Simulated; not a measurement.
Theory: DFT PBE, scalar-relativistic, plane waves, PAW. Settings: cutoff 420 eV, Γ-centred meshes spaced at most about 0.3 Å⁻¹, and about 0.25 Å⁻¹ or finer for metals (2π included), Gaussian smearing. No spin polarisation.

These are static total energies at zero pressure.

Compare these two cells of Al3Cu2, each relaxed at this level.

A.

```yaml
crystal:
  lattice:
    - [-2.03060, 2.47865, 3.66460]
    - [2.03060, -2.47865, 3.66460]
    - [2.03060, 2.47865, -3.66460]
  atoms:
    - { symbol: Al, position: [0.69149, 0.19149, 0.50000] }
    - { symbol: Al, position: [0.30851, 0.80851, 0.50000] }
    - { symbol: Al, position: [0.00000, 0.00000, 0.00000] }
    - { symbol: Cu, position: [0.26092, 0.50000, 0.76092] }
    - { symbol: Cu, position: [0.73908, 0.50000, 0.23908] }
```

B.

```yaml
crystal:
  lattice:
    - [-1.39458, 1.39458, 9.25824]
    - [1.39458, -1.39458, 9.25824]
    - [1.39458, 1.39458, -9.25824]
  atoms:
    - { symbol: Al, position: [0.38473, 0.38473, 0.00000] }
    - { symbol: Al, position: [0.00000, 0.00000, 0.00000] }
    - { symbol: Al, position: [0.61527, 0.61527, 0.00000] }
    - { symbol: Cu, position: [0.79500, 0.79500, 0.00000] }
    - { symbol: Cu, position: [0.20500, 0.20500, 0.00000] }
```

Problem. Which is lower in energy, and by how much?

Solution. A is lower, by 19 meV/atom. A has space group Immm (No. 71), 14.8 Å³/atom and no gap on its mesh; B has Al and Cu ordered on fcc sites, space group I4/mmm (No. 139), 14.4 Å³/atom and no gap. Counting all near atoms (those within 1.25 times the shortest distance at each site; a plus sign parts nearer from farther groups; a slash parts the counts of unlike sites), A has Al 4+4/11, Cu 10 and B has Al 12, Cu 12. In A, around Al on a site of symmetry mm2 lie 6 Cu at 2.60–2.74 Å, 3 Al at 2.81–2.85 Å, 2 Al at 3.04 Å and 4 Al at 3.32 Å; Al on a site of symmetry mmm has 4 Cu at 2.41 Å, 4 Al at 2.85 Å and 4 Al at 3.04 Å; around Cu lie 1 Cu at 2.37 Å, 2 Al at 2.41 Å, 1 Cu at 2.59 Å and 6 Al at 2.60–2.74 Å. In B, Al on a site of symmetry 4mm has 4 Cu at 2.58 Å, 8 Al at 2.79–2.91 Å and 1 Cu at 3.33 Å; Al on a site of symmetry 4/mmm is surrounded by 12 Al at 2.79–2.91 Å; Cu is surrounded by 4 Al at 2.58 Å, 4 Cu at 2.58 Å, 4 Cu at 2.79 Å and 1 Al at 3.33 Å. Both come from invented guesses. The lowest form computed isn't among them: it has space group P-3m1 (No. 164), 15.0 Å³/atom, is reached from a Materials Project cell and lies 65 meV/atom below the best shown.

The k mesh leaves some 4 meV/atom of noise in the energy of each metallic cell. Cells relaxed within their symmetry can be saddle points. Some types were kept out of the candidates beforehand, so the set may lack a known form.
